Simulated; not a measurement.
# The In2Se2 monolayer under a gate

Aim: charge, voltage and capacitance of the In2Se2 monolayer in a field-effect set-up.

Method: plane-wave DFT, PBE-D3(BJ), built-in PAW (set soft_1); PAW set soft_1, in the first sound run; inputs show where later runs differ.

## (1) The starting structure

The cell holds 4 atoms: 2 Se and 2 In. Its edges and angles: a = 4.134 Å, b = 4.134 Å, c = 41.243 Å, α = 90.0°, β = 90.0°, γ = 120.0°. Vacuum lies along c.

Coordinates:

```cif
data_structure
_symmetry_space_group_name_H-M 'P 1'
_symmetry_Int_Tables_number 1
_cell_length_a 4.1340
_cell_length_b 4.1340
_cell_length_c 41.2429
_cell_angle_alpha 90.000
_cell_angle_beta 90.000
_cell_angle_gamma 120.000
_cell_volume 610.41
loop_
_atom_site_label
_atom_site_type_symbol
_atom_site_fract_x
_atom_site_fract_y
_atom_site_fract_z
_atom_site_occupancy
Se1 Se 0.33333 0.66667 0.43765 1
In2 In 0.00000 0.00000 0.46557 1
In3 In 0.00000 0.00000 0.53443 1
Se4 Se 0.33333 0.66667 0.56235 1
```

## (2) Relaxing the slab

The starting cell is a guess, so the in-plane lattice and the atoms are relaxed first, with the slab cut off from its images along the normal.

input.yaml

```yaml
crystal:
  lattice:
    - [4.134, 0.0, 0.0]
    - [-2.067, 3.5801490192, 0.0]
    - [0.0, 0.0, 41.2429094638]
  atoms:
    - { symbol: Se, position: [0.3333333333, 0.6666666667, 0.4376509862] }
    - { symbol: In, position: [0.0, 0.0, 0.4655698393] }
    - { symbol: In, position: [0.0, 0.0, 0.5344301607] }
    - { symbol: Se, position: [0.3333333333, 0.6666666667, 0.5623490138] }
  periodic: [true, true, false]
kpoints:
  mp_grid: { grid: [12, 12, 1] }
hamiltonian:
  xc: pbe
  dispersion: d3bj
  pseudopotentials: { kind: paw, paw: { folder: soft_1 } }
scf:
  occupations: { method: fermi_dirac, width: 0.05 }
  convergence: { dr2_threshold: 1.0e-09 }
relax:
  f_tol: 0.004
  max_steps: 90
  cell: {}
output:
  write_potential: true
  write_density: true
  volumetric_format: npy
```

The run is started by

```bash
dft run input.yaml --threads 4 --pin off --max-ram 16384MiB --backend cpu --events-out ev --progress --plain --runs-dir out
```

Numbers of over 12 decimals in the logs are rounded to 6 here.

What it wrote:

```text
Warning: relax.cell: scf.convergence.dr2_threshold = 1e-9 eV is looser than the 1.74438096847e-10 eV advised for a relaxation that steers and ends on the stress (1e-10 eV for each atom of the cell: 4, times the square of relax.cell.stress_2d_tol = 0.05 N/m over 15.1 Å (the atoms' height at the walk's start and 5 Å past either face), 3.302e-2 GPa, over a crystal's default 0.05). What an SCF threshold leaves in a stress goes as its square root, and in the free energy as the threshold itself, and one threshold admits the most on a small cell: [figures from the program's tests cut] Set scf.convergence.dr2_threshold to 1.74438096847e-10 eV or tighter. [rest of the remark cut]
Engine: dft, x86_64-unknown-linux-gnu
Pseudopotentials: kind: paw
Pseudopotential: Se, paw, valence charge 16, recommended cutoff 420 eV (normal), soft_1/Se.paw
Pseudopotential: In, paw, valence charge 13, recommended cutoff 420 eV (normal), soft_1/In.paw
Functional definition: PBE
  parameter kappa = 0.804
  parameter beta = 0.066725
  exchange = pbe_x(kappa = kappa, mu = beta*pi^2/3)
  correlation = pbe_c(beta = beta)
Crystal: 4 atoms, lattice volume = 610.409 Å³
Basis set: ecut = 420 eV, 11765 PW (Γ), exchange–correlation on 60×60×576 points (8 copies of the dense FFT grid, shifted against one another)
Bands: 35, of which v1, the nominal top of the filled ones, is band 29 counted from 1 (28 counted from 0)
Symmetry: 12 space group operations
Space group: P-6m2 (ITA 187), of the structure as read, at distance tolerance 8.5e-5 Å
k-points: 19 of 144 (time reversal used)
Non-local potential: Se, projectors of the file, l = 0: 2, l = 1: 2, l = 2: 3, l = 3: 1
Non-local potential: In, projectors of the file, l = 0: 2, l = 1: 2, l = 2: 2, l = 3: 1
PAW form: soft (Blöchl's): semilocal exchange-correlation on the pseudo side does not see the compensation charge
PAW one-centre angular grid: Se, 590 points (default); XC on 64 Gauss nodes
PAW one-centre angular grid: In, 590 points (default); XC on 64 Gauss nodes
Initial density: superposition of atomic densities (neutral atoms: chi_scale 0, normalization atom)
Initial wavefunctions: pseudopotential atomic-orbital guess
Functional: x = pbe(κ = 0.804, μ = 0.219515), c = pbe(β = 0.066725)
SCF iter   1: F=—  HF=-22137.361351 eV  |F-HF|=—  |Δ(HF+E_count)|=         —  Δρ=1.30e-2  dr2=1.90e0  ethr=3.10e-3  ⟨swp⟩=14.1  Hψ=3978  notcnv=0
preconditioner: auto → Resta (q_TF=auto, 1.843 Å⁻¹)  ε∞=1.5  [insulator: Δε(μ)=1.140 eV  Ē_g=13.556 eV  σ=0.050 eV  W_gap=1.00  n_scr=66 (ndim 8)  ℏωp=9.3 eV  f_vac=0.780  D(μ)=0.00/eV (n_scr^D=0)  ε∞_Penn≈1.5  vacuum switching on, ρ_ref=1.3e-2 e/Å³]
SCF iter   2: F=—  HF=-22136.953637 eV  |F-HF|=—  |Δ(HF+E_count)|=   4.08e-1  Δρ=6.42e-3  dr2=5.17e-1  ethr=3.10e-3  ⟨swp⟩=4.1  Hψ=1323  notcnv=0  defer=19
SCF iter   3: F=—  HF=-22136.900209 eV  |F-HF|=—  |Δ(HF+E_count)|=   5.34e-2  Δρ=3.73e-3  dr2=1.43e-1  ethr=8.92e-4  ⟨swp⟩=4.1  Hψ=1334  notcnv=0  defer=19
SCF iter   4: F=—  HF=-22136.886213 eV  |F-HF|=—  |Δ(HF+E_count)|=   1.40e-2  Δρ=1.59e-3  dr2=1.76e-2  ethr=2.46e-4  ⟨swp⟩=3.1  Hψ=1129  notcnv=0  defer=19
SCF iter   5: F=—  HF=-22136.885828 eV  |F-HF|=—  |Δ(HF+E_count)|=   3.85e-4  Δρ=3.85e-4  dr2=9.33e-4  ethr=3.03e-5  ⟨swp⟩=2.7  Hψ=1044  notcnv=0  defer=19
SCF iter   6: F=—  HF=-22136.886030 eV  |F-HF|=—  |Δ(HF+E_count)|=   2.03e-4  Δρ=9.43e-5  dr2=4.03e-5  ethr=1.61e-6  ⟨swp⟩=3.3  Hψ=1400  notcnv=0  defer=19
SCF iter   7: F=—  HF=-22136.886085 eV  |F-HF|=—  |Δ(HF+E_count)|=   5.41e-5  Δρ=2.72e-5  dr2=3.69e-6  ethr=6.95e-8  ⟨swp⟩=3.2  Hψ=1151  notcnv=0  defer=19
SCF iter   8: F=—  HF=-22136.886156 eV  |F-HF|=—  |Δ(HF+E_count)|=   7.17e-5  Δρ=3.59e-6  dr2=8.97e-8  ethr=6.35e-9  ⟨swp⟩=3.4  Hψ=1387  notcnv=0  defer=19
SCF iter   9: F=—  HF=-22136.886156 eV  |F-HF|=—  |Δ(HF+E_count)|=   9.21e-8  Δρ=1.96e-6  dr2=2.56e-8  ethr=1.55e-10  ⟨swp⟩=2.7  Hψ=1441  notcnv=0  defer=19
SCF iter  10: F=-22136.886156 eV  HF=-22136.886156 eV  |F-HF|=2.58e-10  |Δ(HF+E_count)|=   6.25e-9  Δρ=3.80e-7  dr2=7.15e-10  ethr=1.72e-12  ⟨swp⟩=9.4  Hψ=5344  notcnv=0
SCF 1 converged in 10 iterations: F = -22136.886156 eV  dr2 = 7.15e-10
  greatest PAW one-centre occupation: 1.000 electrons in one spin orbital (limit 2), on the Se atom at site 0 (counted from 0), in its partial waves of l = 2
relax step   1: F+E_penalty+E_count = -22136.88615636 eV  Δ(F+E_penalty+E_count) = +0.000e0 eV  max|allowed force component| = 6.325e-1 eV/Å  Δτ_max = 0.0000 Å  P = -0.249 N/m  Ω = 610.409 Å³  fix = [c, alpha, beta]  reactions: c +0.000 N/m  (10 SCF iters, accepted)
Crystal: 4 atoms, lattice volume = 587.904 Å³
Basis set: ecut = 420 eV, 11489 PW (Γ), exchange–correlation on 60×60×576 points (8 copies of the dense FFT grid, shifted against one another)
Initial density: handed on by an earlier stage of this run
Initial wavefunctions: those handed on with the density
iter 1 solved again at ethr=2.42e-4 eV; its pass at ethr=3.10e-3 eV (dr2=1.40e-1 eV) is discarded
SCF iter   1: F=—  HF=-22136.853607 eV  |F-HF|=—  |Δ(HF+E_count)|=         —  Δρ=3.39e-3  dr2=1.40e-1  ethr=2.42e-4  ⟨swp⟩=2.2  Hψ=4407  notcnv=0
preconditioner: auto → Resta (q_TF=auto, 1.855 Å⁻¹)  ε∞=1.5  [insulator: Δε(μ)=1.785 eV  Ē_g=13.620 eV  σ=0.050 eV  W_gap=1.00  n_scr=66 (ndim 8)  ℏωp=9.4 eV  f_vac=0.777  D(μ)=0.00/eV (n_scr^D=0)  ε∞_Penn≈1.5  vacuum switching on, ρ_ref=1.3e-2 e/Å³]
SCF iter   2: F=—  HF=-22136.832552 eV  |F-HF|=—  |Δ(HF+E_count)|=   2.11e-2  Δρ=2.12e-3  dr2=8.03e-2  ethr=2.42e-4  ⟨swp⟩=4.3  Hψ=1155  notcnv=0
SCF iter   3: F=—  HF=-22136.820176 eV  |F-HF|=—  |Δ(HF+E_count)|=   1.24e-2  Δρ=1.11e-3  dr2=1.27e-2  ethr=1.39e-4  ⟨swp⟩=3.5  Hψ=1205  notcnv=0  defer=20
SCF iter   4: F=—  HF=-22136.818515 eV  |F-HF|=—  |Δ(HF+E_count)|=   1.66e-3  Δρ=3.66e-4  dr2=1.29e-3  ethr=2.19e-5  ⟨swp⟩=2.7  Hψ=1134  notcnv=0  defer=20
SCF iter   5: F=—  HF=-22136.818500 eV  |F-HF|=—  |Δ(HF+E_count)|=   1.44e-5  Δρ=1.05e-4  dr2=5.07e-5  ethr=2.23e-6  ⟨swp⟩=2.8  Hψ=917  notcnv=0  defer=20
SCF iter   6: F=—  HF=-22136.818495 eV  |F-HF|=—  |Δ(HF+E_count)|=   5.31e-6  Δρ=1.56e-5  dr2=1.82e-6  ethr=8.74e-8  ⟨swp⟩=2.9  Hψ=1288  notcnv=0  defer=20
SCF iter   7: F=—  HF=-22136.818564 eV  |F-HF|=—  |Δ(HF+E_count)|=   6.86e-5  Δρ=3.46e-6  dr2=6.11e-8  ethr=3.14e-9  ⟨swp⟩=3.2  Hψ=1347  notcnv=0  defer=20
SCF iter   8: F=—  HF=-22136.818564 eV  |F-HF|=—  |Δ(HF+E_count)|=   8.50e-8  Δρ=1.09e-6  dr2=5.49e-9  ethr=1.05e-10  ⟨swp⟩=2.9  Hψ=1350  notcnv=0  defer=20
[...]
preconditioner: auto → Resta (q_TF=auto, 1.849 Å⁻¹)  ε∞=1.5  [insulator: Δε(μ)=1.377 eV  Ē_g=13.794 eV  σ=0.050 eV  W_gap=1.00  n_scr=66 (ndim 8)  ℏωp=9.4 eV  f_vac=0.783  D(μ)=0.00/eV (n_scr^D=0)  ε∞_Penn≈1.5  vacuum switching on, ρ_ref=1.4e-2 e/Å³]
SCF iter   2: F=—  HF=-22136.958101 eV  |F-HF|=—  |Δ(HF+E_count)|=   9.81e-3  Δρ=1.25e-3  dr2=2.12e-2  ethr=8.69e-5  ⟨swp⟩=3.4  Hψ=1172  notcnv=0
SCF iter   3: F=—  HF=-22136.954655 eV  |F-HF|=—  |Δ(HF+E_count)|=   3.45e-3  Δρ=5.97e-4  dr2=4.33e-3  ethr=3.66e-5  ⟨swp⟩=3.1  Hψ=1198  notcnv=0  defer=2
SCF iter   4: F=—  HF=-22136.954035 eV  |F-HF|=—  |Δ(HF+E_count)|=   6.20e-4  Δρ=2.60e-4  dr2=8.17e-4  ethr=7.47e-6  ⟨swp⟩=1.8  Hψ=841  notcnv=0  defer=2
SCF iter   5: F=—  HF=-22136.953925 eV  |F-HF|=—  |Δ(HF+E_count)|=   1.10e-4  Δρ=6.79e-5  dr2=3.54e-5  ethr=1.41e-6  ⟨swp⟩=2.5  Hψ=958  notcnv=0  defer=2
SCF iter   6: F=—  HF=-22136.953919 eV  |F-HF|=—  |Δ(HF+E_count)|=   6.15e-6  Δρ=1.15e-5  dr2=8.75e-7  ethr=6.11e-8  ⟨swp⟩=3.0  Hψ=1175  notcnv=0  defer=2
SCF iter   7: F=—  HF=-22136.953983 eV  |F-HF|=—  |Δ(HF+E_count)|=   6.46e-5  Δρ=2.30e-6  dr2=3.16e-8  ethr=1.51e-9  ⟨swp⟩=3.1  Hψ=1213  notcnv=0  defer=2
SCF iter   8: F=—  HF=-22136.953983 eV  |F-HF|=—  |Δ(HF+E_count)|=   3.20e-8  Δρ=6.88e-7  dr2=1.83e-9  ethr=5.45e-11  ⟨swp⟩=3.1  Hψ=1301  notcnv=0  defer=2
SCF iter   9: F=-22136.953983 eV  HF=-22136.953983 eV  |F-HF|=1.02e-10  |Δ(HF+E_count)|=   3.19e-9  Δρ=1.11e-7  dr2=9.56e-11  ethr=1.72e-12  ⟨swp⟩=10.2  Hψ=4587  notcnv=0
SCF 3 converged in 9 iterations: F = -22136.953983 eV  dr2 = 9.56e-11
relax step   3: F+E_penalty+E_count = -22136.95398348 eV  Δ(F+E_penalty+E_count) = -6.783e-2 eV  max|allowed force component| = 7.426e-2 eV/Å  Δτ_max = 0.0849 Å  P = -0.909 N/m  Ω = 597.971 Å³  energy of the carried Pulay correction = +2.764e-4 eV  fix = [c, alpha, beta]  reactions: c +0.000 N/m  (9 SCF iters, accepted)
[...]
relax step   4: F+E_penalty+E_count = -22136.96641005 eV  Δ(F+E_penalty+E_count) = -1.243e-2 eV  max|allowed force component| = 8.351e-2 eV/Å  Δτ_max = 0.0357 Å  P = -0.585 N/m  Ω = 585.992 Å³  energy of the carried Pulay correction = +5.517e-4 eV  fix = [c, alpha, beta]  reactions: c +0.000 N/m  (9 SCF iters, accepted)
[...]
relax step   5: F+E_penalty+E_count = -22136.96958628 eV  Δ(F+E_penalty+E_count) = -3.176e-3 eV  max|allowed force component| = 9.840e-3 eV/Å  Δτ_max = 0.0008 Å  P = -0.026 N/m  Ω = 579.298 Å³  energy of the carried Pulay correction = +7.098e-4 eV  fix = [c, alpha, beta]  reactions: c +0.000 N/m  (7 SCF iters, accepted)
[...]
relax step   6: F+E_penalty+E_count = -22136.96959824 eV  Δ(F+E_penalty+E_count) = -1.196e-5 eV  max|allowed force component| = 3.657e-4 eV/Å  Δτ_max = 0.0004 Å  P = -0.001 N/m  Ω = 579.154 Å³  energy of the carried Pulay correction = +7.132e-4 eV  fix = [c, alpha, beta]  reactions: c +0.000 N/m  (5 SCF iters, accepted)
Basis set: ecut = 420 eV, 11369 PW (Γ), exchange–correlation on 54×54×576 points (8 copies of the dense FFT grid, shifted against one another)
Initial wavefunctions: pseudopotential atomic-orbital guess (no wavefunctions were taken with the density)
iter 1 solved again at ethr=1.68e-7 eV; its pass at ethr=3.10e-3 eV (dr2=9.75e-5 eV) is discarded
SCF iter   1: F=—  HF=-22136.968865 eV  |F-HF|=—  |Δ(HF+E_count)|=         —  Δρ=2.48e-5  dr2=6.68e-7  ethr=1.68e-7  ⟨swp⟩=6.0  Hψ=6681  notcnv=0
SCF iter   2: F=—  HF=-22136.968924 eV  |F-HF|=—  |Δ(HF+E_count)|=   5.88e-5  Δρ=1.20e-5  dr2=1.80e-7  ethr=1.15e-9  ⟨swp⟩=3.1  Hψ=1482  notcnv=0
SCF iter   3: F=—  HF=-22136.968924 eV  |F-HF|=—  |Δ(HF+E_count)|=   1.59e-7  Δρ=2.73e-6  dr2=3.39e-8  ethr=3.11e-10  ⟨swp⟩=3.2  Hψ=1175  notcnv=0
SCF iter   4: F=—  HF=-22136.968924 eV  |F-HF|=—  |Δ(HF+E_count)|=   1.11e-8  Δρ=1.09e-6  dr2=4.43e-8  ethr=5.85e-11  ⟨swp⟩=3.2  Hψ=1483  notcnv=0
SCF iter   5: F=-22136.968924 eV  HF=-22136.968924 eV  |F-HF|=1.09e-10  |Δ(HF+E_count)|=   7.16e-9  Δρ=2.48e-7  dr2=1.84e-10  ethr=1.72e-12  ⟨swp⟩=14.9  Hψ=5556  notcnv=0
SCF 7 converged in 5 iterations: F = -22136.968924 eV  dr2 = 1.84e-10
relax step   7: F+E_penalty+E_count = -22136.96892376 eV  Δ(F+E_penalty+E_count) = +6.745e-4 eV  max|allowed force component| = 4.362e-4 eV/Å  Δτ_max = 0.0000 Å  P = -0.003 N/m  Ω = 579.154 Å³  fix = [c, alpha, beta]  reactions: c +0.000 N/m  stress off target by 3.25e-3 N/m on what of the cell is left free  SCF on the basis re-selected at this cell (its energy is not comparable with the rows above)  (5 SCF iters)
basis re-selected at this cell: Δ(F+E_penalty+E_count) = +6.745e-4 eV, ΔP = -0.002 N/m vs the last step (what re-selecting the basis moved, of the pressure what is left beyond the Pulay correction that the steps carried, after the strain that the cell walked since its last selection, with what the two solves' SCF thresholds leave and, on support functions, any second-order correction that the steps lacked; it is no measure of the basis error at this ecutwfc). The dense FFT grid was sized anew with the basis: this SCF ran on 27×27×288 points, the steps before it on 30×30×288, so part of this shift can come from that change (see relax.cell in the input reference). [rest of the remark cut]
SCF converged after 5 iterations
Free energy (F): -22136.968924 eV
Harris-Foulkes:  -22136.968924 eV  (|F-HF|=1.09e-10)
Internal energy: -22136.968924 eV  (E = F + TS)
E sigma→0 (E₀):  -22136.968924 eV
Entropy (-TS):   -0.000000 eV (-0.000 meV/atom)
Fermi energy:    -5.098286 eV
--- Per-component energies (eV) ---
  E_band       = -1634.716458
  E_kinetic    = 657.139645
  E_local      = -175523.579717  (includes V_loc(G=0)·N_el)
  E_nonlocal   = -54.360264
  E_hartree    = 87287.942154
  E_xc         = -455.129245
  E_vxc        = -358.159744  (∫ρ·V_xc dr)
  E_paw        = -12679.372071  (= ΣΔE_a)
  E_vpaw       = -931.639631  (= ΣTr[D̂ρ^β])
  E_aug_tail   = -0.000453  (compensation charges beyond the density's cutoff)
  E_ewald      = 78631.276858
  E_disp       = -0.885832  (pairwise vdW)
  E_smearing   = -0.000000  (= −TS)
  E_closure    = 0.000000  (closes the sum)
  Σ components = -22136.968924   (vs F -22136.968924, Δ=0.00e0)
--- Forces (eV/Å), atoms counted from 1 ---
  atom   1  Se    -0.00000000     0.00000000    -0.00043623
  atom   2  In     0.00000000    -0.00000000     0.00003301
  atom   3  In     0.00000000    -0.00000000    -0.00003301
  atom   4  Se     0.00000000     0.00000000     0.00043623
  max |Σ_I F_I| component: 3.38e-17 eV/Å
--- 2D stress c σ (N/m, compression-positive) ---
       -0.003251      -0.000000       0.000000
       -0.000000      -0.003251       0.000000
        0.000000       0.000000       0.000000
  P = ½ c Tr σ = -0.0033 N/m
--- Band table (eV; the first three rows and the last of 19) ---
  k-point 0: bands = [... 25 lower, -6.4397, -6.3663, -6.3663, -6.0640, -4.3642, -3.1462, -0.9118, -0.9118, ... 2 higher]
  k-point 1: bands = [... 25 lower, -6.7632, -6.5259, -6.4424, -6.0156, -3.9966, -2.7636, -1.3256, -0.8435, ... 2 higher]
  k-point 2: bands = [... 25 lower, -7.3865, -6.7450, -6.6374, -5.9953, -3.4509, -2.4814, -1.5775, -0.7111, ... 2 higher]
  k-point 18: bands = [... 25 lower, -8.7212, -7.7088, -7.2515, -7.0615, -3.4193, -2.8835, -1.9471, -0.9400, ... 2 higher]
  the weakly bound empty levels are not read free of the cell's end (no_gap_told)
--- Relaxed structure (6 steps of the walk, 5 accepted, 1 SCFs on fresh bases) ---
  F+E_penalty+E_count = -22136.96892376 eV   max|allowed force component| = 4.362e-4 eV/Å   (the final SCF, on the basis selected at the relaxed cell)
  cell:  # Å, volume = 579.1542 Å³
    - [4.026773, 0, 0.0]
    - [-2.013386, 3.487288, 0.0]
    - [0.0, 0.0, 41.2429094638]
  atoms:
    - { symbol: Se, position: [0.333333, 0.666667, 0.434717] }
    - { symbol: In, position: [0, -3.700743415524894e-17, 0.466122] }
    - { symbol: In, position: [0, -3.700743415524894e-17, 0.533878] }
    - { symbol: Se, position: [0.333333, 0.666667, 0.565283] }
```

Run time: 43 s. Hardware: 4 threads of Intel Xeon Platinum 8488C (Sapphire Rapids), shared host; peak memory 1.1 GiB.

The steps of the relaxation:

| step | energy less that of the first step (eV) | largest force component (eV/Å) | volume (Å³) |
| --- | --- | --- | --- |
| 1 | 0.0000 | 0.6325 | 610.41 |
| 2 | 0.0676 | 1.5226 | 587.90 |
| 3 | -0.0678 | 0.0743 | 597.97 |
| 4 | -0.0803 | 0.0835 | 585.99 |
| 5 | -0.0834 | 0.0098 | 579.30 |
| 6 | -0.0834 | 0.0004 | 579.15 |
| 7* | -0.0828 | 0.0004 | 579.15 |

Relaxation steps marked * repeat the geometry before them on a plane-wave basis chosen anew for their cell, so energy and pressure can jump there. Relaxation step 2 was tried and not accepted.

The run keeps the 12 symmetry operations that it works with, so distortions that break them were not tested.

| cell as run | before | after | change |
| --- | --- | --- | --- |
| a (Å) | 4.134 | 4.027 | -2.6 % |
| b (Å) | 4.134 | 4.027 | -2.6 % |

The atoms that moved most (Å, along periodic axes as changes of fractional coordinates times the final cell, across vacuum about the mean position):

| atom | dx | dy | dz | length |
| --- | --- | --- | --- | --- |
| Se1 | 0.000 | 0.000 | -0.121 | 0.121 |
| Se4 | 0.000 | 0.000 | 0.121 | 0.121 |
| In2 | 0.000 | 0.000 | 0.023 | 0.023 |
| In3 | 0.000 | 0.000 | -0.023 | 0.023 |

The relaxed structure:

```xyz
4
Lattice="4.0268 0.0000 0.0000 -2.0134 3.4873 0.0000 0.0000 0.0000 41.2429" Properties=species:S:1:pos:R:3
Se    0.0000    2.3249   17.9290
In    0.0000    0.0000   19.2242
In    0.0000    0.0000   22.0187
Se    0.0000    2.3249   23.3139
```

The lattice constant a goes from 4.134 to 4.027 Å.

(Part 1 of 3 ends here.)

[Logs are printed without paths, hosts, clocks, repeated set-up lines and the standing remarks that a program may print on its own settings, such as how far it seeks lower states.]

[Hosts, paths, dates, database ids (printed as entryN), source tags and the programs' standing remarks are cut or masked in the printed files.]

[Maps of the electrostatic potential energy from the program leave out the sawtooth potential of an applied field or a dipole correction, so their vacuum need not be flat; planar profiles and work functions include it.]
